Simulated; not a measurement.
All numbers below come from an electronic-structure code, DFT PBE, scalar-relativistic, plane waves, PAW. Settings: cutoff 420 eV, Γ-centred meshes spaced at most about 0.3 Å⁻¹, and about 0.25 Å⁻¹ or finer for metals (2π included), Gaussian smearing. No spin polarisation.

All energies are static (0 K, no zero-point motion).

Problem. Order these relaxed structures of Si₂P₃ by energy, lowest first, with the energy over the lowest of them.
A.

Space group P-4m2 (No. 115). a = 3.421 Å, b = 3.421 Å, c = 6.686 Å, α = 90.00°, β = 90.00°, γ = 90.00°
```
atom  site  symmetry       x       y       z
  Si    2g      2mm. 0.5000  0.0000  0.2714
   P    1a      -4m2  0.0000  0.0000  0.0000
   P    2g      2mm. 0.5000  0.0000  0.6551
```

B.

Space group P-3m1 (No. 164). a = 4.301 Å, b = 4.301 Å, c = 5.025 Å, α = 90.00°, β = 90.00°, γ = 120.00°
| atom | site | symmetry | x | y | z |
| --- | --- | --- | --- | --- | --- |
| Si | 2d | 3m. | 0.3333 | 0.6667 | 0.2365 |
| P | 1a | -3m. | 0.0000 | 0.0000 | 0.0000 |
| P | 2d | 3m. | 0.3333 | 0.6667 | 0.7530 |

C.

Space group R-3m:H (No. 166). a = 3.591 Å, b = 3.591 Å, c = 52.270 Å, α = 90.00°, β = 90.00°, γ = 120.00°
| atom | site | symmetry | x | y | z |
| --- | --- | --- | --- | --- | --- |
| Si | 6c | 3m | 0.0000 | 0.0000 | 0.7239 |
| Si | 6c | 3m | 0.0000 | 0.0000 | 0.8772 |
| P | 6c | 3m | 0.6667 | 0.3333 | 0.7050 |
| P | 6c | 3m | 0.6667 | 0.3333 | 0.8539 |
| P | 6c | 3m | 0.0000 | 0.0000 | 0.7669 |

Solution. C (0 meV/atom), A (387 meV/atom), B (462 meV/atom). Counting P atoms around Si (those within 1.25 times the shortest such distance or 1.15 times the sum of covalent radii; a slash parts the counts of unlike sites): C has Si 4/6; A has Si 7; B has Si 8. C holds P–P pairs (shortest 2.15 Å) (bonds between like non-metal atoms; other contacts aren't counted). Origin: A and B, invented; C, invented, then shaken at random and relaxed again. The lowest form computed isn't among them: it has space group P-3m1 (No. 164), 24.2 Å³/atom and lies 22 meV/atom below the best shown.

Weakly bound directions are ill-defined at this level, which has no dispersion term (R-3m), and this can change margins and order among such cells. In P-4m2, P-3m1 an odd number of electrons in the primitive cell allows no gap without spin; a larger cell or a magnetic state could open one. Cells relaxed within their symmetry can be saddle points. Some types were kept out of the candidates beforehand, so the set may lack a known form.
